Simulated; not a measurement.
Kick test of a cell of Al₃InSb₄

The cell was found from a structure generator's guess, not taken from experiment.

Theory: DFT PBE, scalar-relativistic, plane waves, PAW. Plane waves to 420 eV, a k mesh through Γ of 4×4×4 on the computed 8-atom cell and Gaussian smearing (0.02 eV); no spin polarisation.

The cell below (8 atoms, space group P-43m (No. 215)) is relaxed within its symmetry.

```
CELL_PARAMETERS angstrom
6.32336 0.00000 0.00000
0.00000 6.32336 0.00000
0.00000 0.00000 6.32336
ATOMIC_POSITIONS crystal
Al 0.50000 0.50000 0.00000
Al 0.50000 0.00000 0.50000
Al 0.00000 0.50000 0.50000
In 0.00000 0.00000 0.00000
Sb 0.74134 0.74134 0.74134
Sb 0.74134 0.25866 0.25866
Sb 0.25866 0.74134 0.25866
Sb 0.25866 0.25866 0.74134
```

For the test it was strained at random (σ = 1.5 % a component), the atoms were moved at random (σ = 0.05 Å), and all was relaxed again on a coarse 2×2×2 mesh (in the run’s order of axes) with 0.10 eV smearing, with no symmetry imposed.

These runs have no spin–orbit coupling, which can matter for Sb.

Problem. Is the structure stable against such a distortion?

Solution. It returns, within 1 meV/atom of the unmoved cell on that mesh and with the same symmetry when read at 0.1 Å. So it is stable against the distortions that fit this cell and that this random move excites. Modes that don't fit the cell aren't tested.

Wall times with 8 atoms in the input, where recorded: PBE single point, 1.5 s; PBE cell relaxation (2 runs), 13 to 14 s each. They ran on one thread of AMD EPYC 9R45 (Zen 5). Launch command: `dft run input.yaml --threads 1 --pin off --max-ram 2560MiB --backend cpu --events-out ev --progress --plain --runs-dir out`. Each time covers all that its run computed. The hosts were shared, and the program was a development build.
